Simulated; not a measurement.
Single sheet of GaN (a trial structure of the honeycomb type):

```
CELL_PARAMETERS angstrom
3.20666 0.00000 0.00000
-1.60333 2.77705 0.00000
0.00000 0.00000 28.00000
ATOMIC_POSITIONS crystal
Ga 0.33333 0.66667 0.50000
N 0.66667 0.33333 0.50000
```

All numbers below come from DFT PBE+D3(BJ), scalar-relativistic, plane waves, PAW. Settings: cutoff 420 eV, Γ-centred mesh 12×12×1 on the computed 4-atom cell, Gaussian smearing of 0.02 eV; no spin polarisation. The sheet is isolated along c (Coulomb cut-off).

Two copies are stacked at this cell; shifts count in fractions of a and b, turns are about the origin, and heights relax. Binding counts from two free sheets, negative where bound; one atom of each layer keeps its place in the plane.

**Question.** Order the stackings from most to least strongly bound.
A. Upper layer shifted by (0.5, 0)
B. Upper layer turned by 180 degrees and shifted by (0.333, 0.667)
C. Upper layer turned by 180 degrees and shifted by (0, 0)
D. Upper layer turned by 180 degrees and shifted by (0.5, 0)
E. Upper layer shifted by (0.667, 0.333)
F. Upper layer shifted by (0, 0)
G. Upper layer turned by 180 degrees and shifted by (0.667, 0.333)
H. Upper layer shifted by (0.333, 0.667)

**Answer.** C (-50.2 meV/Å²), E (-26.8 meV/Å²), H (-26.8 meV/Å²), A (-23.4 meV/Å²), G (-16.4 meV/Å²), D (-15.6 meV/Å²), B (-13.1 meV/Å²), F (-11.9 meV/Å²).

Wall time of the runs, where recorded: PBE+D3(BJ) cell relaxation (2 atoms), 27 s on one thread of AMD EPYC 7R43 (Zen 3); PBE+D3(BJ) relaxation (8 runs, 4 atoms), 37 s to 2.7 min each on one thread (processor not recorded). Each time covers all that its run computed. Some hosts were shared, and the program was a development build.
